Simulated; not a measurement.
A relaxed cell of MoW₄ is given with its symmetry left out. The cell was found from a proposed guess, not taken from experiment.

Computed with an electronic-structure code, DFT PBE, scalar-relativistic, plane waves, PAW. Cutoff 420 eV, Γ-centred mesh, Gaussian smearing, no spin polarisation.

```cif
data_structure
_symmetry_space_group_name_H-M 'P 1'
_symmetry_Int_Tables_number 1
_cell_length_a 8.2654
_cell_length_b 8.2654
_cell_length_c 8.2654
_cell_angle_alpha 157.834
_cell_angle_beta 157.834
_cell_angle_gamma 31.549
_cell_volume 80.32
loop_
_atom_site_label
_atom_site_type_symbol
_atom_site_fract_x
_atom_site_fract_y
_atom_site_fract_z
_atom_site_occupancy
Mo1 Mo 0.00000 0.00000 0.00000 1
W1 W 0.19977 0.19977 0.00000 1
W2 W 0.80023 0.80023 0.00000 1
W3 W 0.40040 0.40040 0.00000 1
W4 W 0.59960 0.59960 0.00000 1
```

Energies over the elements count from the elements' standard structures at the same level, with no fitted energy shifts.

**Question.** What space group does it have?

**Answer.** I4/mmm (No. 139), with Mo and W ordered on bcc sites. Conventional cell: a = 3.178 Å, c = 15.908 Å. Mo has 8 W at 2.75 Å, 4 Mo at 3.18 Å and 2 W at 3.18 Å; W on its first site is surrounded by 8 W at 2.75–2.76 Å, 5 W at 3.18–3.19 Å and 1 Mo at 3.18 Å; around W on its second site lie 4 Mo at 2.75 Å, 4 W at 2.75 Å and 6 W at 3.17–3.19 Å.

**Question.** How far does it lie from the elements in energy?

**Answer.** 0.00 eV/atom. The formation energy is too near zero to say whether this cell lies below the elements.

**Question.** Is it a metal?

**Answer.** Yes, bands cross the Fermi level on the 14×14×14 mesh.

The last run used a 14×14×14 mesh for its 5-atom cell and Gaussian smearing of 0.10 eV. For metals, differences of a few meV/atom aren't resolved. Spin–orbit coupling, which can matter for W, is left out. A structure relaxed within its symmetry needn't be a true minimum.

Wall times with 5 atoms in the input, where recorded: PBE single point, 41 s; PBE cell relaxation (2 runs), 31 s to 3 min each. They ran on one thread of AMD EPYC 7R43 (Zen 3). Launch command: `dft run input.yaml --threads 1 --pin off --max-ram 2560MiB --backend cpu --events-out ev --progress --plain --runs-dir out`. The times give a sense of scale, and aren't a controlled comparison. The hosts were shared, and the program was a development build.
